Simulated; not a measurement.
# Bi started on an O site next to an O vacancy in α-quartz SiO2, 71 atoms, charge 0

All numbers come from an electronic-structure code (PAW, plane waves, no spin–orbit coupling) at the single k point (¼, ¼, ¼) without its symmetry partners. The atoms were relaxed with PBEsol in a fixed cell; other functionals are single points on those atoms unless said otherwise. The valence top and gap of the host come from its small cell on a dense mesh, with the band extrema sought between the mesh points, lined up by the mean potential, PBEsol gap 5.72 eV, HSE06 gap 7.67 eV.

Cell: a = 9.902 Å, b = 9.902 Å, c = 10.886 Å, α = 90.00°, β = 90.00°, γ = 120.00°.

Nearest atoms after relaxation, from the placed atom (for vacancies from the middle of the vacant sites): Si at 2.51 Å, Si at 2.53 Å, O at 2.94 Å, O at 2.95 Å, O at 3.00 Å, O at 3.16 Å, O at 3.18 Å, Si at 3.26 Å.

Chemical potentials μ are those of reference phases of the elements at zero temperature by the same functional (the usual solids, diamond for C, grey Sn, and the molecules H2, N2, O2, F2, Cl2, Br2 and S8).

```csv
functional,E(defect) − E(host) − Σ nμ + q·E_VBM (eV),monopole (eV),alignment (eV),formation energy at E_F = VBM (eV),moment (μB),"wall time, shared host"
PBEsol,13.34,0.00,0.00,13.34,1.0,5.8 min on 7 threads of Neoverse-V2 (relaxation)
```

**Question.** Estimate the formation energy and moment that HSE06 gives on these atoms.

**Answer.** 13.96 eV at E_F = VBM, moment 1.0 μB.

HSE06 one-electron levels near the gap (the ten most localised at most), from the host's valence top:

```csv
level (eV),spin,filling,atoms sharing it,element of the atom with most weight
0.00,up,1.00,28.1,spread
0.01,down,1.00,28.0,spread
0.26,up,1.00,14.9,Si
0.31,down,1.00,13.7,Si
2.33,up,1.00,6.2,Bi
2.48,down,1.00,6.2,Bi
2.89,up,1.00,5.0,Bi
3.07,down,1.00,5.0,Bi
3.93,up,1.00,2.9,Bi
5.82,down,0.00,3.5,Bi
```

All elements are taken at their own reference at once; growth conditions shift these energies, within the limits that competing phases set.

One k point and a cell of this size can leave errors of several tenths of an eV in such numbers.
